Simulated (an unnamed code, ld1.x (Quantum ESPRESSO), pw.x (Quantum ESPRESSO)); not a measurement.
## Equation-of-state test of one RRKJ potential (Re)

ld1.x (Quantum ESPRESSO) 7.5 input, shortened:

```
&input
   title='Re', zed=75., rel=1, dft='PW', iswitch=3,
   config='[Xe] 4f14 5d5 6s2 6p0'
 /
 &inputp
   pseudotype=2, tm=.false., rho0=0.02, lloc=1,
   nlcc=.false.
 /
3
6S  1  0   2.00   0.00  3.10  3.10  0.0
5D  3  2   5.00   0.00  1.50  1.50  0.0
6P  2  1   0.00   0.00  2.90  2.90  0.0
 &test
   configts(1)='5d5 6s2 6p0'
 /
```

Crystal test: sc Re in pw.x 7.5, no spin, 13³ k-points, Fermi–Dirac smearing 0.01 Ry, cutoffs 100/400 Ry. The reference is all-electron LAPW (unnamed code) with the same functional, mesh and smearing; V0 and B0 come from Birch–Murnaghan fits to the pressures at five volumes. Errors are pseudo minus all-electron; Δ is the rms difference of the E(V) curves that follow from these fits, minima aligned, over ±6 % about the mean V0. Mesh and smearing are coarse, so the numbers serve the comparison and aren't converged zero-temperature values; the lattice is a test structure that the element need not adopt.

All-electron: a0 = 2.540 Å (V0 = 16.38 Å³/atom), B0 = 290.1 GPa.

Question: How far does the potential miss the all-electron equation of state?

Answer: mean pressure error (GPa): +36.47. The pressure does not cross zero within the volumes sampled, so no fit is given. The largest radius (3.10 bohr) exceeds half the bond length (2.40 bohr), so the spheres overlap, which is one possible source of error among others. This is a poor potential for the solid.

```csv
V (Å³/atom),P all-electron (GPa),P pseudo (GPa)
15.548,16.98,61.23
15.957,8.09,47.97
16.366,0.30,36.32
16.775,-6.53,26.09
17.184,-12.51,17.08
```

Question: At the middle volume, how do free energy and pressure move when the wave cutoff is lowered (ecutrho kept at four times it)?

Answer:

```csv
cutoff (Ry),shift of F (meV/atom),shift of P (GPa)
45,+568.0,-7.21
60,+157.7,-6.96
80,+3.6,-0.40
```

The run at the middle volume (84 k-points, 6 iterations) took about 7.3 s on one core of a shared host (Neoverse-V2, 96 threads, 742 GiB, load 25).
